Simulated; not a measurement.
Computed with an electronic-structure code, DFT PBE, scalar-relativistic, plane waves, PAW. All cells share a 420 eV cutoff and Γ-centred k meshes spaced at most about 0.3 Å⁻¹ (about 0.25 or finer for metals, 2π included). No spin polarisation.

Each guess is relaxed in cell and atoms at zero pressure, on a coarse mesh first where it starts far from rest and then on a converged one. The steps can't lower the symmetry of the start, but it can rise. Energies are static (0 K, no zero-point motion).

Two unrelaxed guesses for YHf₂O₂:

A.

Space group R-3m:H (No. 166). a = 5.064 Å, b = 5.064 Å, c = 11.200 Å, α = 90.00°, β = 90.00°, γ = 120.00°
```csv
atom,site,symmetry,x,y,z
Y,3a,-3m,0.0000,0.0000,0.0000
Hf,6c,3m,0.3333,0.6667,0.2854
O,6c,3m,0.3333,0.6667,0.9048
```

B.

Space group I4/mmm (No. 139). a = 3.649 Å, b = 3.649 Å, c = 11.734 Å, α = 90.00°, β = 90.00°, γ = 90.00°
```json
{"atom": "Y", "site": "2a", "symmetry": "4/mmm", "x": "0.0000", "y": "0.0000", "z": "0.0000"}
{"atom": "Hf", "site": "4d", "symmetry": "-4m2", "x": "0.0000", "y": "0.5000", "z": "0.2500"}
{"atom": "O", "site": "4e", "symmetry": "4mm", "x": "0.0000", "y": "0.0000", "z": "0.3548"}
```

Task: Do they relax into the same structure? If not, which is lower?

Result: No. B ends lower, by 0.37 eV/atom. A: R-3m at 16.6 Å³/atom → R-3m at 25.7 Å³/atom; B: I4/mmm at 15.6 Å³/atom → I4/mmm at 20.2 Å³/atom. Counting O atoms around Hf and Y (those within 1.25 times the shortest such distance or 1.15 times the sum of covalent radii), the end of A has Y 2, Hf 1 and the end of B has Y 2, Hf 4. End of A. Conventional cell: a = 5.832 Å, c = 13.106 Å. Y has 2 O at 2.18 Å, 6 Hf at 3.39 Å, 2 Hf at 4.01 Å and 6 O at 4.02 Å; Hf has 1 O at 1.83 Å, 3 Y at 3.39 Å, 3 Hf at 3.44 Å, 3 O at 3.83 Å and 1 Y at 4.01 Å; O has 1 Hf at 1.83 Å and 1 Y at 2.18 Å. End of B. Conventional cell: a = 4.225 Å, c = 11.338 Å. Y has 2 O at 2.30 Å and 8 Hf at 3.53 Å; Hf has 4 O at 2.18 Å, 4 Hf at 2.99 Å and 4 Y at 3.53 Å; O has 4 Hf at 2.18 Å and 1 Y at 2.30 Å.

Ends held by symmetry can be saddle points. Neither end is the lowest form computed: that has space group P-3m1 (No. 164) and lies 0.43 eV/atom below the better end. Spin–orbit coupling, which can matter for Hf, is left out. In I4/mmm, R-3m an odd number of electrons in the primitive cell allows no gap without spin; a larger cell or a magnetic state could open one. A magnetic state wasn't ruled out in cells without spin, among them I4/mmm, R-3m. Some candidate types were left out of the draw beforehand, so a known form may be missing.
